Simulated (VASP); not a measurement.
# SiC: convergence, energy along a vibration (SMASS = -2)

SiC, atoms displaced along the mode, 2 atoms in the cell. PBE, energy along a line of displacements; PAW potentials Si, C (PBE set). VASP 6.6.1.

Wanted: harmonic frequency within 1 %.

Mode: optical mode at Gamma along [111].

POSCAR of the starting run:
```
SiC
1.0
    0.0000000000      2.1790000000      2.1790000000
    2.1790000000      0.0000000000      2.1790000000
    2.1790000000      2.1790000000      0.0000000000
Si C
1 1
Direct
   -0.0031748284     -0.0031748284     -0.0031748284
    0.2574236162      0.2574236162      0.2574236162

    0.0034589755   0.0034589755   0.0034589755
   -0.0080880299  -0.0080880299  -0.0080880299
```

The series start from k mesh: 6 × 6 × 6; Cutoff (eV): 520; Step along the mode (Å): 0.02; Electronic threshold (eV): 1e-7; Precision and projection: Accurate, reciprocal space. Each series keeps the choices made before it, and each single choice may use up half of a tolerance.

## k mesh

| k mesh | Harmonic frequency (THz) | Time (s) |
|---|---|---|
| 3 × 3 × 3 | 23.82 | 5.8 |
| 4 × 4 × 4 | 23.7 | 8.7 |
| 5 × 5 × 5 | 23.65 | 13 |
| 6 × 6 × 6 | 23.63 | 19 |
| 8 × 8 × 8 | 23.62 | 42 |
| 9 × 9 × 9 (reference) | 23.62 | 57 |

## Cutoff (eV)

| Cutoff (eV) | Harmonic frequency (THz) | Time (s) |
|---|---|---|
| 280 | 23.65 | 5.2 |
| 340 | 23.6 | 6.1 |
| 400 | 23.68 | 6.1 |
| 460 | 23.7 | 8.7 |
| 520 | 23.7 | 8.7 |
| 600 (reference) | 23.7 | 14 |

## Electronic threshold (eV)

| Electronic threshold (eV) | Harmonic frequency (THz) | Time (s) |
|---|---|---|
| 0.001 | 23.66 | 4.4 |
| 0.0001 | 23.66 | 4.6 |
| 1e-5 | 23.66 | 5.0 |
| 1e-6 | 23.66 | 5.4 |
| 1e-7 | 23.66 | 6.4 |
| 1e-8 (reference) | 23.66 | 7.4 |

## Precision and projection

| Precision and projection | Harmonic frequency (THz) | Time (s) |
|---|---|---|
| Accurate, reciprocal space | 23.66 | 4.4 |
| Normal, reciprocal space | 23.66 | 3.0 |
| Normal, Auto | 23.67 | 3.8 |

## Question

The rows run from the loosest to the tightest (no order: precision and projection). For each series: choose the loosest value from which every tighter one stays within half of the tolerance; where there is no order, keep the first row unless others stay within half of the tolerance and take at least 30 % less time, and then take the fastest.

## Answer

- k mesh: 4 × 4 × 4
- Cutoff (eV): 280
- Electronic threshold (eV): 0.001
- Precision and projection: Normal, reciprocal space

Also changed on the way: Step along the mode (Å): 0.08.

## All choices together

| Input | Harmonic frequency (THz) | Time (s) |
|---|---|---|
| defaults on a coarse mesh (naive) | 23.56 | 2.4 |
| chosen settings | 23.66 | 3.0 |
| reference settings throughout | 23.62 | 99 |

The tolerance is met.

## The input

INCAR:
```
ALGO = Normal
EDIFF = 0.001
ENCUT = 280
GGA = PE
IBRION = 0
ISMEAR = 0
ISYM = 0
KPAR = 2
LASPH = True
LCHARG = False
LREAL = False
LWAVE = False
NELMIN = 4
NSW = 9
POTIM = 1
PREC = Normal
SIGMA = 0.03
SMASS = -2
```

KPOINTS:
```
Automatic mesh
0
Gamma
  4 4 4
  0 0 0
```

POSCAR:
```
SiC
1.0
    0.0000000000      2.1790000000      2.1790000000
    2.1790000000      0.0000000000      2.1790000000
    2.1790000000      2.1790000000      0.0000000000
Si C
1 1
Direct
   -0.0126993134     -0.0126993134     -0.0126993134
    0.2796944649      0.2796944649      0.2796944649

    0.0138359020   0.0138359020   0.0138359020
   -0.0323521195  -0.0323521195  -0.0323521195
```

Commands:
```
cat potpaw_PBE.64/Si/POTCAR potpaw_PBE.64/C/POTCAR > POTCAR
mpirun -np 2 vasp_std > vasp.out
```

The naive input happens to agree within the tolerance here, in 2.4 s.

Limits: NELMIN = 4 forces that many electronic steps, so a loose EDIFF looks better here than it is.

The chosen input took VASP 6.6.1 3.0 s on 2 cores (AMD EPYC 9R45 (Zen 5)), a shared host.

## An input that fails: POTIM multiplies the typed steps tenfold

It runs to its end, but against the unchanged starting input it is off by 2698 % in the harmonic frequency.

Changes against the starting input:
```
- POTIM = 1
+ POTIM = 10
```
